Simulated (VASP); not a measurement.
# A VASP study of SiC (Moissanite) (PBE + D3(BJ)): structure first, properties next, part 2 of 4

Wanted: the relaxed cell of SiC (Moissanite) and its properties. The start is a cell from a database of measured crystal structures.

VASP 6.6.1; PBE with D3(BJ); plane waves and PAW (Si, C).

So far, gap on the k-mesh (eV): step 2 (full relaxation (PBE + D3(BJ))) 2.42. The relaxed cell has a = 3.070, c = 5.038 Å (conventional setting).

## 3. Density, ELF and potential (PBE + D3(BJ))

The relaxed cell gets a fresh self-consistent run, on a basis set for its own volume, to fix the density and to check the remaining stress.

INCAR

```
SYSTEM = SiC
PREC = Accurate
ENCUT = 520
EDIFF = 1E-06
NELM = 100
ISMEAR = 0
SIGMA = 0.05
LREAL = .FALSE.
ALGO = Normal
GGA = PE
IVDW = 12
NBANDS = 14
LORBIT = 11
LWAVE = .FALSE.
LCHARG = .TRUE.
ISIF = 2
LELF = .TRUE.
LVHAR = .TRUE.
```

POSCAR

```
SiC
1.0
    3.0698443161      0.0000000000      0.0000000000
   -1.5349221581      2.6585631634      0.0000000000
    0.0000000000      0.0000000000      5.0377842446
Si C
2 2
Direct
    0.3333333333      0.6666666667      0.0046024370
    0.6666666667      0.3333333333      0.5046024370
    0.3333333333      0.6666666667      0.3803975630
    0.6666666667      0.3333333333      0.8803975630
```

KPOINTS

```
Automatic mesh
0
Gamma
10 10 5
0 0 0
```

The projector-augmented-wave data sets are Si and C (PBE family, release 64).

Run with:

```console
$ mpirun -np 4 vasp_std
```

The program printed:

```text
[banner, memory and clock lines left out]
running    4 mpi-ranks, on    1 nodes
 distrk:  each k-point on    4 cores,    1 groups
 distr:  one band on    1 cores,    4 groups

 POSCAR found type information on POSCAR SiC
 POSCAR found :  2 types and       4 ions
 LDA part: xc-table for (Slater+PW92), standard interpolation
|                                                                             |
|           W    W    AA    RRRRR   N    N  II  N    N   GGGG   !!!           |
|           W    W   A  A   R    R  NN   N  II  NN   N  G    G  !!!           |
|           W    W  A    A  R    R  N N  N  II  N N  N  G       !!!           |
|           W WW W  AAAAAA  RRRRR   N  N N  II  N  N N  G  GGG   !            |
|           WW  WW  A    A  R   R   N   NN  II  N   NN  G    G                |
|           W    W  A    A  R    R  N    N  II  N    N   GGGG   !!!           |
|                                                                             |
|     The number of bands has been changed from the values supplied in        |
|     The orbitals not found in the WAVECAR file will be initialized with     |
|     random numbers, which is usually adequate. For correlated               |
|     calculations, however, you should redo the groundstate calculation.     |
|     I found NBANDS = 14. Now, NBANDS = 16.                                  |
|                                                                             |

 POSCAR, INCAR and KPOINTS ok, starting setup
 FFT: planning ... GRIDC
 FFT: planning ... GRID_SOFT
 FFT: planning ... GRID
 WAVECAR not read
 entering main loop
       N       E                     dE             d eps       ncg     rms          rms(c)
DAV:   1     0.250782089941E+02    0.25078E+02   -0.70332E+03  1344   0.887E+02
DAV:   2    -0.313687741434E+02   -0.56447E+02   -0.51904E+02  1856   0.158E+02
DAV:   3    -0.338387666665E+02   -0.24700E+01   -0.24602E+01  1800   0.303E+01
DAV:   4    -0.338571853638E+02   -0.18419E-01   -0.18416E-01  1592   0.319E+00
DAV:   5    -0.338573617334E+02   -0.17637E-03   -0.17636E-03  1784   0.298E-01    0.126E+01
DAV:   6    -0.301889476827E+02    0.36684E+01   -0.65402E+00  1696   0.157E+01    0.568E+00
DAV:   7    -0.301149930832E+02    0.73955E-01   -0.11338E+00  1920   0.621E+00    0.250E+00
DAV:   8    -0.300981680336E+02    0.16825E-01   -0.47612E-02  1528   0.139E+00    0.634E-01
DAV:   9    -0.300965547891E+02    0.16132E-02   -0.76174E-03  1816   0.593E-01    0.122E-01
DAV:  10    -0.300968656379E+02   -0.31085E-03   -0.10208E-03  1648   0.184E-01    0.572E-02
DAV:  11    -0.300968913320E+02   -0.25694E-04   -0.94000E-05  1592   0.690E-02    0.136E-02
DAV:  12    -0.300968924026E+02   -0.10706E-05   -0.65411E-06  1784   0.162E-02    0.401E-03
DAV:  13    -0.300968929200E+02   -0.51746E-06   -0.43666E-07  1120   0.448E-03
   1 F= -.31307290E+02 E0= -.31307290E+02  d E =-.631716E-11
```

Run time: 7.4 s. Hardware: 4 MPI ranks of Intel Xeon Platinum 8175M at 2.50GHz (Skylake/Cascade Lake), shared host; peak memory 0.51 GiB.

Parts of OUTCAR (step 3):

```text
  LATTYP: Found a hexagonal cell.
 ALAT       =     3.0698443161
 C/A-ratio  =     1.6410552868

 Found     42 irreducible k-points:

   k-points           NKPTS =     42   k-points in BZ     NKDIM =     42   number of bands    NBANDS=     16

   ENCUT  =  520.0 eV  38.22 Ry    6.18 a.u.   5.71  5.71  9.37*2*pi/ulx,y,z

   NELECT =      16.0000    total number of electrons

 E-fermi :   8.5333

 k-point     1 :       0.0000    0.0000    0.0000
  band No.  band energies     occupation
    ...
      4       7.0088      2.00000
      5       7.0088      2.00000
      6       8.2156      2.00000
      7       8.3290      2.00000
      8       8.3290      2.00000
      9      13.1823      0.00000
     10      14.6029      0.00000
     11      15.0295      0.00000
     12      15.0295      0.00000
     13      16.1261      0.00000
    ...

 k-point     2 :       0.1000    0.0000    0.0000
  band No.  band energies     occupation
    ...
      4       6.0621      2.00000
      5       6.7138      2.00000
      6       7.6839      2.00000
      7       8.0988      2.00000
      8       8.2312      2.00000
      9      13.6397      0.00000
     10      14.6033      0.00000
     11      15.1334      0.00000
     12      15.3824      0.00000
     13      16.2731      0.00000
    ...

 Edisp (eV)   -1.21040

  Total       0.00111     0.00111    -0.00063    -0.00000     0.00000     0.00000
  in kB       0.04335     0.04335    -0.02474    -0.00000     0.00000     0.00000
  external pressure =        0.02 kB  Pullay stress =        0.00 kB

  energy-cutoff  :      520.00
  volume of cell :       41.12
      direct lattice vectors                 reciprocal lattice vectors
     3.069844316  0.000000000  0.000000000     0.325749418  0.188071514  0.000000000
    -1.534922158  2.658563163  0.000000000     0.000000000  0.376143029  0.000000000
     0.000000000  0.000000000  5.037784245     0.000000000  0.000000000  0.198499966

 POSITION                                       TOTAL-FORCE (eV/Angst)
 -----------------------------------------------------------------------------------
     -0.00000      1.77238      0.02319        -0.000000     -0.000000      0.000067
      1.53492      0.88619      2.54208        -0.000000      0.000000      0.000067
     -0.00000      1.77238      1.91636        -0.000000      0.000000     -0.000067
      1.53492      0.88619      4.43525         0.000000     -0.000000     -0.000067
 -----------------------------------------------------------------------------------
    total drift:                               -0.000000     -0.000000     -0.000285

  FREE ENERGIE OF THE ION-ELECTRON SYSTEM (eV)
  ---------------------------------------------------
  free  energy   TOTEN  =       -31.3072896214 eV

  energy  without entropy=      -31.3072896214  energy(sigma->0) =      -31.30728962

 total charge
# of ion       s       p       d       tot
------------------------------------------
    1        0.709   0.972   0.000   1.681
    2        0.709   0.972   0.000   1.681
    3        0.838   1.717   0.000   2.555
    4        0.838   1.717   0.000   2.555
--------------------------------------------------
tot          3.095   5.378   0.000   8.473

[... 3 parts as in an earlier step ...]

[... 7 further parts left out ...]
```

Numbers from this step:

```yaml
scf_cycles: 13
bands: 16
fermi_energy: 8.533 eV
pressure: 0.002065 GPa
```

Valence electrons inside each PAW sphere by angular momentum. Sphere charges, by row:

```
atom  s (e)  p (e)  d (e)  tot (e)
 Si1  0.709  0.972      0    1.681
 Si2  0.709  0.972      0    1.681
  C3  0.838  1.717      0    2.555
  C4  0.838  1.717      0    2.555
```

ELF in the ac plane at fractional y = 0.333, with atoms of Si and C within 0.2 Å of it. It is the smooth field of the valence electrons, not physical close to the nuclei.

Ten even steps from '_' (0.01) to '@' (0.93):
```
%%**====++%%@@@@%%##++==**%%@@@@
%%**====**%%@@@@%%++....--##%%@@
%%**==--++##%%%%##--____..**%%%%
##++--::==**##%%##==..__::**%%%%
++--::..--++######**++++**######
==::......==**##%%%%%%%%%%%%##**
--..____..::++##%%@@@@@@@@@@##++
::..______::==**%%@@@@@@@@@@##++
::..____....--++##@@@@@@@@%%**==
::::....::::--==++**%%%%##++==--
====------====--::::----::::--==
****++++******==::..______..==**
%%####**######**==..______--**##
%%%%######%%%%##++::____..==##%%
%%%%######%%%%%%**--....::++##%%
%%##########%%##**==::..--++##%%
##********####**++==::::--++**##
++**********++++==--::::::--==++
==++++++++====--::........::::--
--==++++==--::....________....::
::--======--::..____________....
::--------::::......______......
::::::::::::::::::::::::::::::::
==--::::--====++++++++++++++++++
**==--::==**##########**########
%%**==--++##%%%%%%########%%%%%%
```
Columns run along a (3.1 Å), rows up along c (5.0 Å). Atoms in or near the plane, at fractional coordinates: Si at (0.67, 0.50), C at (0.67, 0.88).

Valence density in the ac plane at fractional y = 0.333, with atoms of Si and C within 0.2 Å of it. It is the smooth field of the valence electrons, not physical close to the nuclei.

Ten even steps from '_' (-0.1 e/Å³) to '@' (1.8 e/Å³):
```
--::::::::--==++**%%%%%%%%##++==
--::::::::--==**%%@@@@@@@@%%**==
--::::::::--==**%%@@%%%%@@@@**==
::::....::::--++##@@@@@@@@%%**==
::........::--==**%%@@@@@@##++--
::..........::--++**%%%%##++==::
............::::==++****++==--::
............::::--==++++==--::::
..............::----======--::::
............::::::--------::::::
::........::::::::::....::::::::
::::::::::::::::::..____....::::
--::::::::------::..______::::--
----------------::..____..::----
------------------::....::::----
------------------::::::::::----
::----------::::::::::::::::::::
::::::::::::::::::........::::::
::::::::::::::..................
....::::::......................
................................
................................
................................
::::....::::::::::::::::::::::::
::::::::::::::------====------::
--::::::::::--==++++******++==--
```
Columns run along a (3.1 Å), rows up along c (5.0 Å). Atoms in or near the plane, at fractional coordinates: Si at (0.67, 0.50), C at (0.67, 0.88).

Electrostatic potential energy in the ac plane at fractional y = 0.333, with atoms of Si and C within 0.2 Å of it. With pseudopotentials it is smooth inside the atoms' cores, unlike the true potential.

Ten even steps from '_' (-82 eV) to '@' (2 eV):
```
@@%%%%%%%%@@@@@@%%++======##@@@@
@@@@%%%%@@@@@@%%**==++**==++%%@@
@@@@@@@@@@@@@@%%++==%%@@++==##@@
@@@@@@@@@@@@@@%%++==**##====%%@@
@@@@@@@@@@@@@@@@##++======**@@@@
@@@@@@@@@@@@@@@@@@##****##%%@@@@
@@@@@@@@@@@@@@@@@@@@%%%%@@@@@@@@
@@@@@@@@@@@@@@@@@@%%%%%%%%@@@@@@
@@@@@@@@@@@@@@@@%%########%%@@@@
@@@@@@@@@@@@@@%%**==----==**%%@@
@@@@@@@@@@@@%%##==..____..--**%%
@@@@@@@@@@@@%%**::________..++%%
@@@@@@@@@@@@%%**::________..==##
@@@@@@@@@@@@%%**--________::++%%
@@@@@@@@@@@@@@##++::____..==##%%
@@@@@@@@@@@@@@%%##++====++**%%@@
@@@@@@@@@@@@@@@@%%%%####%%%%@@@@
@@@@@@@@@@@@@@@@@@@@%%%%@@@@@@@@
@@@@@@@@@@@@@@@@@@@@@@@@@@@@@@@@
@@@@@@@@@@@@@@@@@@@@@@@@@@@@@@@@
@@@@@@@@@@@@@@@@@@@@@@@@@@@@@@@@
@@@@@@@@@@@@@@@@@@@@@@@@@@@@@@@@
@@@@@@@@@@@@@@@@@@@@@@@@@@@@@@@@
@@%%%%%%%%@@@@@@@@@@@@@@@@@@@@@@
@@%%%%%%%%%%@@@@@@@@@@@@@@@@@@@@
@@%%%%%%%%%%@@@@@@%%####%%@@@@@@
```
Columns run along a (3.1 Å; values clipped at the 3rd and 97th percentile), rows up along c (5.0 Å). Atoms in or near the plane, at fractional coordinates: Si at (0.67, 0.50), C at (0.67, 0.88).

In this run the pressure is 0.00 GPa, small enough to go on.

## 4. Bands along the symmetry lines (PBE + D3(BJ))

Levels along the symmetry lines show where the bands peak and cross; KPOINTS_OPT computes them in the converged potential.

INCAR

```
SYSTEM = SiC
PREC = Accurate
ENCUT = 520
EDIFF = 1E-06
NELM = 100
ISMEAR = 0
SIGMA = 0.05
LREAL = .FALSE.
ALGO = Normal
GGA = PE
IVDW = 12
NBANDS = 22
LORBIT = 11
LWAVE = .FALSE.
LCHARG = .FALSE.
KPAR = 4
```

POSCAR is that of step 3.

KPOINTS is that of step 3.

KPOINTS_OPT

```
Line mode
16
Line-mode
Reciprocal
  0.00000000   0.00000000   0.00000000 GAMMA
  0.50000000   0.00000000   0.00000000 M

  0.50000000   0.00000000   0.00000000 M
  0.33333333   0.33333333   0.00000000 K

  0.33333333   0.33333333   0.00000000 K
  0.00000000   0.00000000   0.00000000 GAMMA

  0.00000000   0.00000000   0.00000000 GAMMA
  0.00000000   0.00000000   0.50000000 A

  0.00000000   0.00000000   0.50000000 A
  0.50000000   0.00000000   0.50000000 L

  0.50000000   0.00000000   0.50000000 L
  0.33333333   0.33333333   0.50000000 H

  0.33333333   0.33333333   0.50000000 H
  0.00000000   0.00000000   0.50000000 A

  0.50000000   0.00000000   0.50000000 L
  0.50000000   0.00000000   0.00000000 M

  0.33333333   0.33333333   0.00000000 K
  0.33333333   0.33333333   0.50000000 H
```

Run with:

```console
$ mpirun -np 4 vasp_std
```

The program printed:

```text
[... set-up lines as in an earlier step ...]
 entering main loop
       N       E                     dE             d eps       ncg     rms          rms(c)
DAV:   1     0.211425070132E+02    0.21143E+02   -0.66813E+03  1848   0.649E+02
DAV:   2    -0.318941197344E+02   -0.53037E+02   -0.49821E+02  2336   0.135E+02
DAV:   3    -0.338475048345E+02   -0.19534E+01   -0.19367E+01  2306   0.215E+01
DAV:   4    -0.338573055587E+02   -0.98007E-02   -0.97991E-02  2190   0.188E+00
DAV:   5    -0.338573635976E+02   -0.58039E-04   -0.58038E-04  2330   0.139E-01    0.126E+01
DAV:   6    -0.301930109503E+02    0.36644E+01   -0.39546E+00  2118   0.114E+01    0.558E+00
DAV:   7    -0.301139640585E+02    0.79047E-01   -0.91910E-01  2352   0.469E+00    0.252E+00
DAV:   8    -0.300973571677E+02    0.16607E-01   -0.28830E-02  2124   0.942E-01    0.597E-01
DAV:   9    -0.300965608701E+02    0.79630E-03   -0.42136E-03  2336   0.378E-01    0.115E-01
DAV:  10    -0.300968721619E+02   -0.31129E-03   -0.85908E-04  2086   0.133E-01    0.541E-02
DAV:  11    -0.300968918989E+02   -0.19737E-04   -0.40132E-05  2304   0.369E-02    0.193E-02
DAV:  12    -0.300968924462E+02   -0.54731E-06   -0.72409E-06  2274   0.134E-02
   1 F= -.31307289E+02 E0= -.31307289E+02  d E =-.729863E-17
 Start KPOINTS_OPT (optional k-point list driver)
k-point batch [1-42\144]
       N       E                     dE             ncg
DAV:   1     0.359558813387E+04   -0.17950E+05     1848
DAV:   2     0.154668232986E+04   -0.20489E+04     2414
DAV:   3     0.147111905872E+04   -0.75563E+02     2280
DAV:   4     0.147075021654E+04   -0.36884E+00     2138
DAV:   5     0.147074803623E+04   -0.21803E-02     2290
DAV:   6     0.147074801727E+04   -0.18955E-04     2178
DAV:   7     0.147074801711E+04   -0.16831E-06     1960
[...]
k-point batch [127-144\144]
       N       E                     dE             ncg
DAV:   1     0.138346117156E+05   -0.11278E+05      792
DAV:   2     0.129900297375E+05   -0.84458E+03      996
DAV:   3     0.129623348603E+05   -0.27695E+02     1002
DAV:   4     0.129622045580E+05   -0.13030E+00      966
DAV:   5     0.129622038294E+05   -0.72856E-03      972
DAV:   6     0.129622038236E+05   -0.58737E-05      982
DAV:   7     0.129622038235E+05   -0.48076E-07      828
```

Elapsed: 17 s, on 4 MPI ranks; peak memory 0.77 GiB.

From OUTCAR (step 4):

```text
 Found     42 irreducible k-points:

   k-points           NKPTS =     42   k-points in BZ     NKDIM =     42   number of bands    NBANDS=     22

   NELECT =      16.0000    total number of electrons

 E-fermi :   8.6046

 k-point     1 :       0.0000    0.0000    0.0000
  band No.  band energies     occupation
    ...
      4       7.0089      2.00000
      5       7.0089      2.00000
      6       8.2157      2.00000
      7       8.3291      2.00000
      8       8.3291      2.00000
      9      13.1821      0.00000
     10      14.6027      0.00000
     11      15.0293      0.00000
     12      15.0293      0.00000
     13      16.1259      0.00000
    ...

 k-point     2 :       0.1000    0.0000    0.0000
  band No.  band energies     occupation
    ...
      4       6.0622      2.00000
      5       6.7138      2.00000
      6       7.6840      2.00000
      7       8.0989      2.00000
      8       8.2313      2.00000
      9      13.6395      0.00000
     10      14.6030      0.00000
     11      15.1333      0.00000
     12      15.3822      0.00000
     13      16.2729      0.00000
    ...

 Edisp (eV)   -1.21040

  Total       0.00007     0.00007    -0.00123    -0.00000     0.00000     0.00000
  in kB       0.00285     0.00285    -0.04808    -0.00000     0.00000     0.00000
  external pressure =       -0.01 kB  Pullay stress =        0.00 kB

 POSITION                                       TOTAL-FORCE (eV/Angst)
 -----------------------------------------------------------------------------------
     -0.00000      1.77238      0.02319        -0.000000     -0.000000      0.000237
      1.53492      0.88619      2.54208        -0.000000      0.000000      0.000237
     -0.00000      1.77238      1.91636        -0.000000     -0.000000     -0.000237
      1.53492      0.88619      4.43525         0.000000     -0.000000     -0.000237
 -----------------------------------------------------------------------------------
    total drift:                               -0.000000     -0.000000     -0.000491

  FREE ENERGIE OF THE ION-ELECTRON SYSTEM (eV)
  ---------------------------------------------------
  free  energy   TOTEN  =       -31.3072891476 eV

  energy  without entropy=      -31.3072891476  energy(sigma->0) =      -31.30728915

[... 9 parts as in an earlier step ...]

[... 5 further parts left out ...]
```

Numbers from this step:

```
SCF cycles                        : 12
bands                             : 22
Fermi energy                      : 8.605 eV
pressure                          : -0.001413 GPa
least gap on mesh and path        : 2.263 eV
least direct gap on mesh and path : 3.982 eV
conduction bottom at k            : 0.3333, 0.3333, 0
```

The electronic bands at the labelled points (eV, zero at the valence-band top; v1 is the highest filled band, c1 the lowest empty one):

```
          point     v4     v3     v2     v1    c1    c2    c3    c4
              Γ  -1.32  -0.11   0.00   0.00  4.85  6.27  6.70  6.70
0.53 of the way  -3.25  -2.63  -1.16  -0.67  3.92  5.63  7.34  7.66
              M  -5.45  -3.33  -3.30  -1.20  2.79  4.23  6.93  7.15
0.53 of the way  -5.46  -4.73  -3.40  -2.68  3.09  5.42  7.80  8.69
              K  -6.26  -4.06  -4.06  -3.85  2.26  8.19  8.88  8.88
0.47 of the way  -4.44  -3.07  -1.64  -1.42  4.81  5.91  7.12  7.27
              Γ  -1.32  -0.11   0.00   0.00  4.85  6.27  6.70  6.70
0.47 of the way  -1.17  -1.17  -0.20  -0.20  5.10  6.80  6.80  7.13
              A  -0.71  -0.71  -0.71  -0.71  5.95  5.95  7.38  7.38
0.53 of the way  -2.96  -2.96  -1.80  -1.80  4.36  4.36  7.22  7.22
              L  -2.45  -2.45  -2.34  -2.34  3.30  3.30  5.28  5.28
0.53 of the way  -4.41  -4.41  -1.90  -1.90  4.37  4.37  6.46  6.46
              H  -5.67  -5.67  -1.74  -1.74  5.10  5.10  6.03  6.03
0.47 of the way  -3.18  -3.18  -2.52  -2.52  5.12  5.12  7.54  7.54
              A  -0.71  -0.71  -0.71  -0.71  5.95  5.95  7.38  7.38
      jump to L  -2.45  -2.45  -2.34  -2.34  3.30  3.30  5.28  5.28
0.47 of the way  -4.02  -3.07  -2.27  -1.68  3.15  3.21  6.56  6.86
              M  -5.45  -3.33  -3.30  -1.20  2.79  4.23  6.93  7.15
      jump to K  -6.26  -4.06  -4.06  -3.85  2.26  8.19  8.88  8.88
0.53 of the way  -6.45  -4.61  -2.71  -2.71  3.64  6.44  6.44  7.79
              H  -5.67  -5.67  -1.74  -1.74  5.10  5.10  6.03  6.03
```

Of the projections kept (Si, C), the largest for each band there; the rest of the weight can lie on other orbitals:

```
point       v4      v3      v2      v1       c1       c2       c3       c4
    Γ   C 0.72  C 0.88  C 0.91  C 0.91  Si 0.59   C 0.67  Si 1.00  Si 1.00
    M  Si 0.51  C 0.58  C 0.58  C 0.72  Si 0.81   C 0.81  Si 0.50  Si 0.91
    K  Si 0.57  C 0.56  C 0.56  C 0.61  Si 0.76   C 1.00   C 0.80   C 0.80
    Γ   C 0.72  C 0.88  C 0.91  C 0.91  Si 0.59   C 0.67  Si 1.00  Si 1.00
    A   C 0.79  C 0.79  C 0.79  C 0.79  Si 0.65  Si 0.65  Si 0.93  Si 0.93
    L   C 0.63  C 0.63  C 0.67  C 0.67  Si 0.59  Si 0.59  Si 0.84  Si 0.84
```

The path lowers the gap by 0.16 eV against the mesh alone, so a band edge lies off the mesh.

The path shows an indirect gap of 2.26 eV (valence top at Γ, conduction bottom at K). The least direct gap is 3.98 eV.

(Part 2 of 4 ends here.)

[Lines on the potential files, build, host, timing and source positions are cut from VASP's logs without a mark.]

[Logs are printed without paths, hosts, clocks, repeated set-up lines and the standing remarks that a program may print on its own settings, such as how far it seeks lower states.]

[Hosts, paths, dates, database ids (printed as entryN), source tags and the programs' standing remarks are cut or masked in the printed files.]

[A measured line is paired with the nearest computed mode of its activity, which favours agreement.]

[In band tables of VASP the shares of atoms and orbitals are scaled to a sum of 1 inside the atoms' spheres.]
